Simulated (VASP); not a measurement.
# Fe, density of states: which settings are enough?

Fe, Im-3m (no. 229), 1 atom in the cell. PBE; PAW potentials Fe (PBE set). VASP 6.6.1.

Wanted: density of states by 0.5 eV bins within 8 %; centre of the states within 12 eV below the valence top within 0.03 eV; states at the Fermi level within 8 %.

What the run is for: density of states.

Caution: the series after EDIFF ran at its loose choice, so their scatter is partly unfinished convergence.

Centre of the states within 12 eV below the valence top: counted from the Fermi level.

POSCAR:
```
Fe
1.0
   -1.4430000000      1.4430000000      1.4430000000
    1.4430000000     -1.4430000000      1.4430000000
    1.4430000000      1.4430000000     -1.4430000000
Fe
1
Direct
    0.0000000000      0.0000000000      0.0000000000
```

The series start from Plane-wave cutoff (eV): 310; k-point mesh: 18 × 18 × 18; Energy points (NEDOS): 2001; Occupations for the DOS: ISMEAR=-5; Electronic threshold (eV): 1e-6; Precision mode (PREC): Accurate. Each series keeps the choices made before it, and each single choice may use up half of a tolerance. Times cover all steps of a run.

## Plane-wave cutoff (eV)

| Plane-wave cutoff (eV) | Density of states by 0.5 eV bins, largest deviation against the largest value | Centre of the states within 12 eV below the valence top (eV) | States at the Fermi level (states/eV/atom) | Time (s) |
|---|---|---|---|---|
| 220 | 11 % | -2.018 | 1.174 | 20 |
| 270 | 0.93 % | -2.065 | 1.175 | 23 |
| 310 | 0.82 % | -2.070 | 1.165 | 24 |
| 350 | 0.81 % | -2.070 | 1.165 | 28 |
| 430 | 0.081 % | -2.071 | 1.171 | 47 |
| 540 (reference) | 0 % | -2.071 | 1.165 | 59 |

Chosen: 270, the loosest value from which every tighter one stays within half of the tolerance.

## k-point mesh

| k-point mesh | Density of states by 0.5 eV bins, largest deviation against the largest value | Centre of the states within 12 eV below the valence top (eV) | States at the Fermi level (states/eV/atom) | Time (s) |
|---|---|---|---|---|
| 7 × 7 × 7 | 17 % | -2.011 | 1.313 | 12 |
| 9 × 9 × 9 | 10 % | -2.043 | 1.386 | 13 |
| 11 × 11 × 11 | 7.4 % | -2.053 | 1.29 | 15 |
| 14 × 14 × 14 | 4.5 % | -2.061 | 1.166 | 17 |
| 18 × 18 × 18 | 2.9 % | -2.065 | 1.175 | 23 |
| 21 × 21 × 21 | 1.6 % | -2.071 | 1.177 | 32 |
| 26 × 26 × 26 | 0.94 % | -2.075 | 1.161 | 47 |
| 31 × 31 × 31 (reference) | 0 % | -2.077 | 1.157 | 80 |

Chosen: 18 × 18 × 18.

## Energy points (NEDOS)

| Energy points (NEDOS) | Density of states by 0.5 eV bins, largest deviation against the largest value | Centre of the states within 12 eV below the valence top (eV) | States at the Fermi level (states/eV/atom) | Time (s) |
|---|---|---|---|---|
| 301 | 6.7 % | -2.075 | 1.181 | 28 |
| 501 | 2.6 % | -2.064 | 1.188 | 24 |
| 1001 | 0.65 % | -2.068 | 1.175 | 25 |
| 2001 | 0.19 % | -2.065 | 1.175 | 23 |
| 4001 (reference) | 0 % | -2.066 | 1.174 | 25 |

Chosen: 501.

## Occupations for the DOS

| Occupations for the DOS | Density of states by 0.5 eV bins, largest deviation against the largest value | Centre of the states within 12 eV below the valence top (eV) | States at the Fermi level (states/eV/atom) | Time (s) |
|---|---|---|---|---|
| ISMEAR=-5 | 0 % | -2.064 | 1.188 | 24 |
| ISMEAR=-4 | 0 % | -2.064 | 1.188 | 26 |
| ISMEAR=0 SIGMA=0.05 | 3.1 % | -2.067 | 1.136 | 17 |
| ISMEAR=0 SIGMA=0.1 | 3 % | -2.075 | 1.149 | 20 |
| ISMEAR=-15 SIGMA=0.025 | 0.12 % | -2.064 | 1.188 | 30 |
| ISMEAR=1 SIGMA=0.1 | 2.9 % | -2.067 | 1.149 | 18 |

Chosen: ISMEAR=1 SIGMA=0.1; it saves 6.7 s of 24.

## Electronic threshold (eV)

| Electronic threshold (eV) | Density of states by 0.5 eV bins, largest deviation against the largest value | Centre of the states within 12 eV below the valence top (eV) | States at the Fermi level (states/eV/atom) | Time (s) |
|---|---|---|---|---|
| 0.001 | 0.15 % | -2.066 | 1.133 | 18 |
| 0.0001 | 0.067 % | -2.067 | 1.146 | 18 |
| 1e-5 | 0.045 % | -2.066 | 1.143 | 18 |
| 1e-6 (reference) | 0 % | -2.067 | 1.149 | 18 |

Chosen: 0.001.

## Precision mode (PREC)

| Precision mode (PREC) | Density of states by 0.5 eV bins, largest deviation against the largest value | Centre of the states within 12 eV below the valence top (eV) | States at the Fermi level (states/eV/atom) | Time (s) |
|---|---|---|---|---|
| Normal | 0.087 % | -2.066 | 1.134 | 12 |
| Accurate (reference) | 0 % | -2.066 | 1.133 | 18 |

Chosen: Normal.

## All choices together

| Input | Density of states by 0.5 eV bins, largest deviation against the largest value | Centre of the states within 12 eV below the valence top (eV) | States at the Fermi level (states/eV/atom) | Time (s) |
|---|---|---|---|---|
| the program's defaults in the DOS step but for cutoff and precision (naive) | 23 % | -2.017 | 1.269 | 12 |
| chosen settings | 7.2 % | -2.066 | 1.134 | 12 |
| reference settings throughout | 0 % | -2.077 | 1.146 | 197 |

The tolerance is met.

## The input

INCAR.step1:
```
SYSTEM = Fe
ALGO     = Normal         ! electronic algorithm
EDIFF    = 0.001          ! SCF threshold, eV
ENCUT    = 270            ! plane-wave cutoff, eV
GGA      = PE             ! functional
GGA_COMPAT= .FALSE.      
ISMEAR   = 1              ! smearing method
ISPIN    = 2              ! spin polarisation
LASPH    = .TRUE.         ! aspherical terms in the spheres
LCHARG   = .TRUE.         ! write CHGCAR
LMAXMIX  = 4              ! l up to which the mixer works
LORBIT   = 11             ! projections on sites
LREAL    = .FALSE.        ! projectors in reciprocal space
LWAVE    = .FALSE.        ! write WAVECAR
MAGMOM   = 3              ! initial moments
NBANDS   = 24             ! bands
NELM     = 200            ! most SCF steps
PREC     = Normal         ! precision mode
SIGMA    = 0.1            ! smearing width, eV
```

INCAR.step2, as INCAR.step1 but for:
```
- LCHARG = .TRUE.
+ EMAX = 13.2048
+ EMIN = -8.7952
+ ICHARG = 11
+ LCHARG = .FALSE.
+ NEDOS = 501
```

KPOINTS.step1:
```
k-points
0
Gamma
  14 14 14
```

KPOINTS.step2:
```
Automatic mesh
0
Gamma
  18 18 18
  0 0 0
```

Commands (each step's output is kept before the next begins):
```
cat potpaw_PBE.64/Fe/POTCAR > POTCAR
cp INCAR.step1 INCAR
cp KPOINTS.step1 KPOINTS
mpirun -np 1 vasp_std > vasp.out
cp INCAR.step2 INCAR
cp KPOINTS.step2 KPOINTS
mpirun -np 1 vasp_std > vasp.out
```

The chosen input took VASP 6.6.1 12 s on 1 core (Intel Xeon 6975P-C (Granite Rapids)), a shared host.

## An input that fails: tetrahedra on too few k points

VASP's message: IBZKPT: tetrahedron method fails for NKPT<4. NKPT = 1.

k mesh: 18 × 18 × 18 becomes 1 × 1 × 1.

Changes against the starting input:
```
(step 2)
- NELM = 200
+ NELM = 52
```
